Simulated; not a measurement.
# LaTiO3: the cost of one run

Method: DFT PBE+U (U_eff = 4 eV on Ti d), plane waves, PAW, no spin–orbit coupling unless a run says so.

### Step 1. The system as given

Symmetry: Pm-3m, No. 221, cubic system. Conventional cell: a = 3.920 Å, b = 3.920 Å, c = 3.920 Å, α = 90.00°, β = 90.00°, γ = 90.00°. Around La (site symmetry m-3m) lie 12 O at 2.77 Å. Around Ti (site symmetry m-3m) lie 6 O at 1.96 Å. O (site symmetry 4/mmm) has 2 Ti at 1.96 Å and 4 La at 2.77 Å as nearest neighbours.

Coordinates:

```cif
data_structure
_symmetry_space_group_name_H-M 'P 1'
_symmetry_Int_Tables_number 1
_cell_length_a 3.9200
_cell_length_b 3.9200
_cell_length_c 3.9200
_cell_angle_alpha 90.000
_cell_angle_beta 90.000
_cell_angle_gamma 90.000
_cell_volume 60.24
loop_
_atom_site_label
_atom_site_type_symbol
_atom_site_fract_x
_atom_site_fract_y
_atom_site_fract_z
_atom_site_occupancy
La1 La 0.00000 0.00000 0.00000 1
Ti1 Ti 0.50000 0.50000 0.50000 1
O1 O 0.00000 0.50000 0.50000 1
O2 O 0.50000 0.50000 0.00000 1
O3 O 0.50000 0.00000 0.50000 1
```

An earlier series on this cell reached its lowest free state from «ferromagnetic start, free, default search», perhaps among other starts.

### Step 2. Spin-orbit coupling, direction held

input.yaml reads:

```yaml
crystal:
  lattice:
    - [3.9200046, 0.0, 0.0]
    - [0.0, 3.9200046, 0.0]
    - [0.0, 0.0, 3.9200046]
  atoms:
    - { symbol: La, position: [0.0, 0.0, 0.0] }
    - { symbol: Ti, position: [0.5, 0.5, 0.5], spin: 1.0, spin_axis: [0.57735, 0.57735, 0.57735] }
    - { symbol: O, position: [0.0, 0.5, 0.5] }
    - { symbol: O, position: [0.5, 0.5, 0.0] }
    - { symbol: O, position: [0.5, 0.0, 0.5] }
basis:
  ecutwfc: 420
  ecutrho_ratio: 4
kpoints:
  mp_grid: { grid: [5, 5, 5] }
hamiltonian:
  xc: pbe
  hubbard:
    sites:
      - { site: 1, l: d, u_eff: 4.0, starting_ns: [{ occupation_matrix: s1 }] }
    occupation_matrices:
      s1:
        spinor_matrix:
          - [[0.02, 0.0], [0.0, 0.0], [0.0, 0.0], [0.0, 0.0], [0.0, 0.0], [0.0, 0.0], [0.0, 0.0], [0.0, 0.0], [0.0, 0.0], [0.0, 0.0]]
          - [[0.0, 0.0], [0.02, 0.0], [0.0, 0.0], [0.0, 0.0], [0.0, 0.0], [0.0, 0.0], [0.0, 0.0], [0.0, 0.0], [0.0, 0.0], [0.0, 0.0]]
          - [[0.0, 0.0], [0.0, 0.0], [0.02, 0.0], [0.0, 0.0], [0.0, 0.0], [0.0, 0.0], [0.0, 0.0], [0.0, 0.0], [0.0, 0.0], [0.0, 0.0]]
          - [[0.0, 0.0], [0.0, 0.0], [0.0, 0.0], [0.02, 0.0], [0.0, 0.0], [0.0, 0.0], [0.0, 0.0], [0.0, 0.0], [0.0, 0.0], [0.0, 0.0]]
          - [[0.0, 0.0], [0.0, 0.0], [0.0, 0.0], [0.0, 0.0], [0.76924, 0.0], [0.0, 0.0], [0.0, 0.0], [0.0, 0.0], [0.0, 0.0], [0.27424, -0.27424]]
          - [[0.0, 0.0], [0.0, 0.0], [0.0, 0.0], [0.0, 0.0], [0.0, 0.0], [0.02, 0.0], [0.0, 0.0], [0.0, 0.0], [0.0, 0.0], [0.0, 0.0]]
          - [[0.0, 0.0], [0.0, 0.0], [0.0, 0.0], [0.0, 0.0], [0.0, 0.0], [0.0, 0.0], [0.02, 0.0], [0.0, 0.0], [0.0, 0.0], [0.0, 0.0]]
          - [[0.0, 0.0], [0.0, 0.0], [0.0, 0.0], [0.0, 0.0], [0.0, 0.0], [0.0, 0.0], [0.0, 0.0], [0.02, 0.0], [0.0, 0.0], [0.0, 0.0]]
          - [[0.0, 0.0], [0.0, 0.0], [0.0, 0.0], [0.0, 0.0], [0.0, 0.0], [0.0, 0.0], [0.0, 0.0], [0.0, 0.0], [0.02, 0.0], [0.0, 0.0]]
          - [[0.0, 0.0], [0.0, 0.0], [0.0, 0.0], [0.0, 0.0], [0.27424, 0.27424], [0.0, 0.0], [0.0, 0.0], [0.0, 0.0], [0.0, 0.0], [0.22076, 0.0]]
    ns_hold: { iters: 8 }
scf:
  occupations: { method: gaussian, width: 0.05 }
  lower_state_search: "off"
  max_iter: 150
output:
  forces: true
  stress: true
  eigenvalues: true
  populations: true
  hubbard: { sites: [{ site: 1, l: d }] }
magnetization:
  noncollinear: true
  spin_orbit: true
  spin_locking: { lock_directions: true }
```

The typed matrices are held for 8 cycles. The lock stays on to the end, so the result is a constrained state. This run includes spin–orbit coupling.

On the command line:

```bash
$ dft run input.yaml --threads 4 --pin off --max-ram 6144MiB --backend cpu --events-out ev --progress --plain --runs-dir out
```

What time and memory should one allow on 4 threads of Arm Neoverse V1, shared host?

About 4.7 min, with a peak of 1 GiB.
